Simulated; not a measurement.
Computed with DFT PBE, scalar-relativistic, plane waves, PAW. Settings: cutoff 420 eV, Γ-centred meshes spaced at most about 0.3 Å⁻¹, and about 0.25 Å⁻¹ or finer for metals (2π included), Gaussian smearing. No spin polarisation.

Temperature and zero-point effects are left out.

Two forms of B3As4 were relaxed alike.

1.

```
CELL_PARAMETERS angstrom
9.08092 0.00000 0.00000
-4.54046 7.86431 0.00000
0.00000 0.00000 3.33184
ATOMIC_POSITIONS crystal
B 0.81853 0.22172 0.75000
B 0.77828 0.59681 0.75000
B 0.40319 0.18147 0.75000
B 0.59681 0.81853 0.25000
B 0.18147 0.77828 0.25000
B 0.22172 0.40319 0.25000
As 0.96506 0.33080 0.25000
As 0.66920 0.63426 0.25000
As 0.36574 0.03494 0.25000
As 0.66667 0.33333 0.75000
As 0.63426 0.96506 0.75000
As 0.03494 0.66920 0.75000
As 0.33080 0.36574 0.75000
As 0.33333 0.66667 0.25000
```

2.

```
CELL_PARAMETERS angstrom
4.76896 0.00000 0.00000
0.00000 4.76896 0.00000
0.00000 0.00000 4.76896
ATOMIC_POSITIONS crystal
B 0.50000 0.00000 0.50000
B 0.00000 0.50000 0.50000
B 0.50000 0.50000 0.00000
As 0.75243 0.75243 0.24757
As 0.24757 0.24757 0.24757
As 0.75243 0.24757 0.75243
As 0.24757 0.75243 0.75243
```

Question: Which is lower in energy, and by how much?

Answer: Cell 2 is lower, by 118 meV/atom. Cell 1 has space group P6_3/m (No. 176), 17.0 Å³/atom and no gap on its mesh; cell 2 has space group P-43m (No. 215), 15.5 Å³/atom and no gap. The denser one is the lower, and pressure would at first widen the difference. Even the lower one lies +0.22 eV/atom against the reference forms of the elements (uncorrected), so neither is stable at this level. In cell 1, B has 4 As at 2.05–2.08 Å; As on a site of symmetry m is surrounded by 3 B at 2.05–2.08 Å; around As on a site of symmetry -6 lie 3 B at 2.08 Å. In cell 2, around B lie 4 As at 2.07 Å; As has 3 B at 2.07 Å. Both come from invented guesses.

In P-43m an odd number of electrons in the primitive cell allows no gap without spin; a larger cell or a magnetic state could open one. Cells relaxed within their symmetry can be saddle points.
